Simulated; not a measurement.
Crystal: GePd.

```
Ge Pd
1.0
     3.17167    0.00000    0.00000
     0.00000    3.17167    0.00000
     0.00000    0.00000    3.17167
Ge Pd
1 1
Direct
  0.00000 0.00000 0.00000
  0.50000 0.50000 0.50000
```

The cell was built by a generator and needn't be a form met in nature.

Base run:

```yaml
Program: an electronic-structure code
Functional: PBEsol
Potentials_or_basis: built-in PAW
Cutoff: "420 eV (not typed: the program's choice for these potentials)"
k_mesh: 8 × 8 × 8
Occupations: fermi-dirac, width 0.05 eV
Spin: no spin polarisation
```

Its results: band gap on the k mesh none (metal or under the smearing width); pressure -6.1 GPa.

Problem. After a change of settings the same cell gave: band gap on the k mesh none (metal or under the smearing width); pressure 3.4 GPa. Which change was it?
A. functional from PBEsol to LDA
B. functional from PBEsol to RPBE
C. functional from PBEsol to PBE; hubbard terms from none to Pd d U = 3 eV; hubbard projectors from none to ortho-atomic (the default)
D. functional from PBEsol to PBE

Solution. B.

RPBE binds less tightly than PBEsol, so the same cell stands under more pressure.

Caveats: the PAW data sets come from PBE, with cores solved anew for the run's functional, which leaves a small shift of forces and pressure.

Run times: 12 timed runs behind this (inputs of 2 atoms) took 0.65 to 1.6 s of wall time each (median 1.3 s), on 2 threads of Arm Neoverse V2. For example: PBE single point, 0.65 s; PBE+U single point (6 runs), 1.2 to 1.3 s each; RPBE band structure, 1.3 s; LDA band structure, 1.6 s. This isn't a like-for-like benchmark. The hosts were shared with other jobs. The program was a development build.
